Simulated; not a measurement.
# LaSi2 (ThSi2 type): how the settings move a single-point run

Aim: see which settings change the result for LaSi2 (ThSi2 type), by how much, and at what cost.

Program: an electronic-structure code. Level of theory: reference: DFT PBE, scalar-relativistic, plane waves, PAW. These are calculated values, not measurements.

3 further runs of the same task are left out: 3 that didn't finish.

### 1 Starting point

The structure is tetragonal, space group I4_1/amd (No. 141). Conventional cell: a = 4.331 Å, b = 4.331 Å, c = 13.911 Å, α = 90.00°, β = 90.00°, γ = 90.00°. La (site symmetry -4m2) is surrounded by 12 Si at 3.16 to 3.28 Å. Si (site symmetry 2mm) has 3 Si at 2.36 to 2.44 Å and 6 La at 3.16 to 3.28 Å as nearest neighbours.

As a file:

```cif
data_structure
_symmetry_space_group_name_H-M 'I4_1/amd:1'
_symmetry_Int_Tables_number 141
_cell_length_a 4.3313
_cell_length_b 4.3313
_cell_length_c 13.9107
_cell_angle_alpha 90.000
_cell_angle_beta 90.000
_cell_angle_gamma 90.000
_cell_volume 260.97
loop_
_atom_site_label
_atom_site_type_symbol
_atom_site_symmetry_multiplicity
_atom_site_Wyckoff_symbol
_atom_site_fract_x
_atom_site_fract_y
_atom_site_fract_z
_atom_site_occupancy
La1 La 4 a 0.00000 0.00000 0.00000 1
Si1 Si 8 e 0.00000 0.00000 0.41515 1
```

### 2 Baseline

input.yaml

```yaml
crystal:
  lattice:
    - [-2.1656487444, 2.1656487444, 6.9553352675]
    - [2.1656487444, -2.1656487444, 6.9553352675]
    - [2.1656487444, 2.1656487444, -6.9553352675]
  atoms:
    - { symbol: La, position: [0.0, 0.0, 0.0] }
    - { symbol: La, position: [0.75, 0.25, 0.5] }
    - { symbol: Si, position: [0.4151460367, 0.4151460367, 0.0] }
    - { symbol: Si, position: [0.1651460367, 0.6651460367, 0.5] }
    - { symbol: Si, position: [0.3348539633, 0.8348539633, 0.5] }
    - { symbol: Si, position: [0.5848539633, 0.5848539633, 0.0] }
basis:
  ecutwfc: 420
  ecutrho_ratio: 4
kpoints:
  mp_grid: { grid: [10, 10, 10] }
  band_path:
    path:
      - [[0.0, 0.0, 0.0], [0.0, 0.0, 0.5], [0.25, 0.25, 0.25], [0.0, 0.5, 0.0], [0.0, 0.0, 0.0], [0.5, 0.5, -0.5], [0.27423706, 0.72576294, -0.27423706]]
      - [[-0.27423706, 0.27423706, 0.27423706], [0.0, 0.0, 0.0]]
      - [[0.0, 0.0, 0.5], [-0.04847412, 0.04847412, 0.5]]
      - [[0.5, 0.5, -0.04847412], [0.5, 0.5, -0.5]]
    npoints: 14
hamiltonian:
  xc: pbe
scf:
  occupations: { method: gaussian, width: 0.05 }
  n_extra_bands: 21
output:
  forces: true
  stress: true
  eigenvalues: true
  populations: true
  hubbard: { sites: [{ species: La, l: f }] }
  dos: { projected: true, de: 0.02, nscf_kmesh: { grid: [15, 15, 15] } }
  bader: true
  write_density: true
  write_potential: true
  elf: true
  volumetric_format: npy
```

On the command line:

```console
dft run input.yaml --threads 4 --pin off --max-ram 8192MiB --backend cpu --events-out ev --progress --plain --runs-dir out
```

### 3 Changed: mp_grid.grid [7, 7, 7], dispersion d3bjatm

input.yaml

```yaml
crystal:
  lattice:
    - [-2.1656487444, 2.1656487444, 6.9553352675]
    - [2.1656487444, -2.1656487444, 6.9553352675]
    - [2.1656487444, 2.1656487444, -6.9553352675]
  atoms:
    - { symbol: La, position: [0.0, 0.0, 0.0] }
    - { symbol: La, position: [0.75, 0.25, 0.5] }
    - { symbol: Si, position: [0.4151460367, 0.4151460367, 0.0] }
    - { symbol: Si, position: [0.1651460367, 0.6651460367, 0.5] }
    - { symbol: Si, position: [0.3348539633, 0.8348539633, 0.5] }
    - { symbol: Si, position: [0.5848539633, 0.5848539633, 0.0] }
basis:
  ecutwfc: 420
  ecutrho_ratio: 4
kpoints:
  mp_grid: { grid: [7, 7, 7] }
hamiltonian:
  xc: pbe
  dispersion: d3bjatm
scf:
  occupations: { method: gaussian, width: 0.05 }
output:
  forces: true
  stress: true
```

### 4 Changing settings: xc revpbe, hubbard.sites [{species: La, l: f, u_eff: 5.0}], hubbard.double_counting amf

input.yaml

```yaml
crystal:
  lattice:
    - [-2.1656487444, 2.1656487444, 6.9553352675]
    - [2.1656487444, -2.1656487444, 6.9553352675]
    - [2.1656487444, 2.1656487444, -6.9553352675]
  atoms:
    - { symbol: La, position: [0.0, 0.0, 0.0] }
    - { symbol: La, position: [0.75, 0.25, 0.5] }
    - { symbol: Si, position: [0.4151460367, 0.4151460367, 0.0] }
    - { symbol: Si, position: [0.1651460367, 0.6651460367, 0.5] }
    - { symbol: Si, position: [0.3348539633, 0.8348539633, 0.5] }
    - { symbol: Si, position: [0.5848539633, 0.5848539633, 0.0] }
basis:
  ecutwfc: 420
  ecutrho_ratio: 4
kpoints:
  mp_grid: { grid: [10, 10, 10] }
hamiltonian:
  xc: revpbe
  hubbard: { sites: [{ species: La, l: f, u_eff: 5.0 }], double_counting: amf }
scf:
  occupations: { method: gaussian, width: 0.05 }
output:
  forces: true
  stress: true
```

### 5 Changing settings: dr2_threshold 1.0e-08

input.yaml

```yaml
crystal:
  lattice:
    - [-2.1656487444, 2.1656487444, 6.9553352675]
    - [2.1656487444, -2.1656487444, 6.9553352675]
    - [2.1656487444, 2.1656487444, -6.9553352675]
  atoms:
    - { symbol: La, position: [0.0, 0.0, 0.0] }
    - { symbol: La, position: [0.75, 0.25, 0.5] }
    - { symbol: Si, position: [0.4151460367, 0.4151460367, 0.0] }
    - { symbol: Si, position: [0.1651460367, 0.6651460367, 0.5] }
    - { symbol: Si, position: [0.3348539633, 0.8348539633, 0.5] }
    - { symbol: Si, position: [0.5848539633, 0.5848539633, 0.0] }
basis:
  ecutwfc: 420
  ecutrho_ratio: 4
kpoints:
  mp_grid: { grid: [10, 10, 10] }
hamiltonian:
  xc: pbe
scf:
  occupations: { method: gaussian, width: 0.05 }
  convergence: { dr2_threshold: 1.0e-08 }
output:
  forces: true
  stress: true
  write_density: true
  write_potential: true
  elf: true
  volumetric_format: npy
```

### 6 Changed: ecutwfc 550 eV

input.yaml

```yaml
crystal:
  lattice:
    - [-2.1656487444, 2.1656487444, 6.9553352675]
    - [2.1656487444, -2.1656487444, 6.9553352675]
    - [2.1656487444, 2.1656487444, -6.9553352675]
  atoms:
    - { symbol: La, position: [0.0, 0.0, 0.0] }
    - { symbol: La, position: [0.75, 0.25, 0.5] }
    - { symbol: Si, position: [0.4151460367, 0.4151460367, 0.0] }
    - { symbol: Si, position: [0.1651460367, 0.6651460367, 0.5] }
    - { symbol: Si, position: [0.3348539633, 0.8348539633, 0.5] }
    - { symbol: Si, position: [0.5848539633, 0.5848539633, 0.0] }
basis:
  ecutwfc: "550 eV"
  ecutrho_ratio: 4
kpoints:
  mp_grid: { grid: [10, 10, 10] }
hamiltonian:
  xc: pbe
scf:
  occupations: { method: gaussian, width: 0.05 }
output:
  forces: true
  stress: true
```

Q: Predict the outcome of this session. Wanted: for each run, ending; energy change; pressure; gap; force.

As calculated:

| run | ending | energy change | pressure (GPa) | gap (eV) | force (eV/Å) | cycles | time |
| --- | --- | --- | --- | --- | --- | --- | --- |
| reference | converged | 0 | 0.0 | 0.00 | 0.00 | 6 | 42 s |
| 1: mp_grid.grid [7, 7, 7], dispersion d3bjatm | converged | -381.4 meV/atom (offset of the dispersion model) | -2.5 | 0.00 | 0.01 | 6 | 1.9 s |
| 2: xc revpbe, hubbard.sites [{species: La, l: f, u_eff: 5.0}], hubbard.double_counting amf | converged | not comparable | 1.2 | 0.00 | 0.00 | 7 | 8 s |
| 3: dr2_threshold 1.0e-08 | converged | 0.0 meV/atom | 0.0 | 0.00 | 0.00 | 6 | 6.2 s |
| 4: ecutwfc 550 eV | converged | -0.2 meV/atom | 0.0 | 0.00 | 0.00 | 6 | 6.8 s |

Times don't compare one to one where runs were asked for different outputs or read a saved state (see the inputs); cycles may leave out searches for a lower state.

Residual by cycle in the longest SCF loop of each run; runs are numbered as in the table. The quantity is the density residual dr2, in eV.

| cycle | reference | run 1 | run 2 | run 3 | run 4 |
| --- | --- | --- | --- | --- | --- |
| 1 | 0.00251 | 0.00211 | 0.596 | 0.00269 | 0.00274 |
| 2 | 7.2e-4 | 6.4e-4 | 0.21 | 7.1e-4 | 7.2e-4 |
| 3 | 6.1e-5 | 5.8e-5 | 0.00297 | 7.4e-5 | 8.1e-5 |
| 4 | 7.8e-6 | 7.4e-6 | 2.6e-4 | 8.3e-6 | 1.0e-5 |
| 5 | 1.2e-7 | 3.2e-7 | 9.0e-6 | 2.2e-7 | 2.5e-7 |
| 6 | 1.1e-8 | 5.5e-9 | 3.9e-7 | 5.0e-9 | 5.1e-9 |
| 7 | - | - | 1.6e-8 | - | - |

**Reading.** Of the converged runs whose energies compare with the reference's, «ecutwfc 550 eV» moves the energy most (-0.2 meV/atom). A changed U is a change of model: its shifts are not errors of convergence.

Run times: 5 timed runs behind this (inputs of 6 atoms) took 1.9 to 42 s of wall time each (median 6.8 s), on 4 threads of Intel Xeon Platinum 8488C (Sapphire Rapids). For example: PBE single point, 42 s. The hosts were shared, and the program was a development build.
